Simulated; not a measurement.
The calculation used DFT PBE, scalar-relativistic, plane waves, PAW. All cells share a 420 eV cutoff and Γ-centred k meshes spaced at most about 0.3 Å⁻¹ (about 0.25 or finer for metals, 2π included). No spin polarisation.

These are static total energies at zero pressure.

Two forms of Nb3MoS8 were relaxed alike.

A. Space group P-6m2 (No. 187), hexagonal, a = 3.308 Å, c = 27.540 Å. Nb on a site of symmetry -6m2 is surrounded by 6 S at 2.48 Å; Nb on a site of symmetry 3m has 6 S at 2.48 Å; around Mo lie 6 S at 2.44 Å; around S on its first site lie 3 Nb at 2.48 Å; around S on its second site lie 3 Nb at 2.48 Å; 2 more sites not described.

B. Space group P-3m1 (No. 164), trigonal, a = 3.342 Å, c = 26.347 Å. Nb on a site of symmetry 3m is surrounded by 6 S at 2.48 Å; Nb on a site of symmetry -3m has 6 S at 2.48 Å; Mo has 6 S at 2.45 Å; S on its first site is surrounded by 3 Nb at 2.48 Å; S on its second site has 3 Mo at 2.45 Å; 2 more sites not described.

Question: Which is lower in energy, and by how much?

Answer: A is lower, by 90 meV/atom. A has Nb and Mo ordered on 2H molybdenite sites, space group P-6m2 (No. 187), 21.8 Å³/atom and no gap on its mesh; B has space group P-3m1 (No. 164), 21.2 Å³/atom and no gap. Both come from invented guesses. Shaken at random and relaxed again, A came back. Shaken at random and relaxed again, B came back. Checks on A: no imaginary mode at Γ (other wave vectors untested). Checks on B: no imaginary mode at Γ (other wave vectors untested).

No dispersion correction is applied, so the spacing and binding between layers, chains or molecules are poorly described (P-6m2, P-3m1), and this can change margins and order among such cells. In P-6m2, P-3m1 an odd number of electrons in the primitive cell allows no gap without spin; a larger cell or a magnetic state could open one.
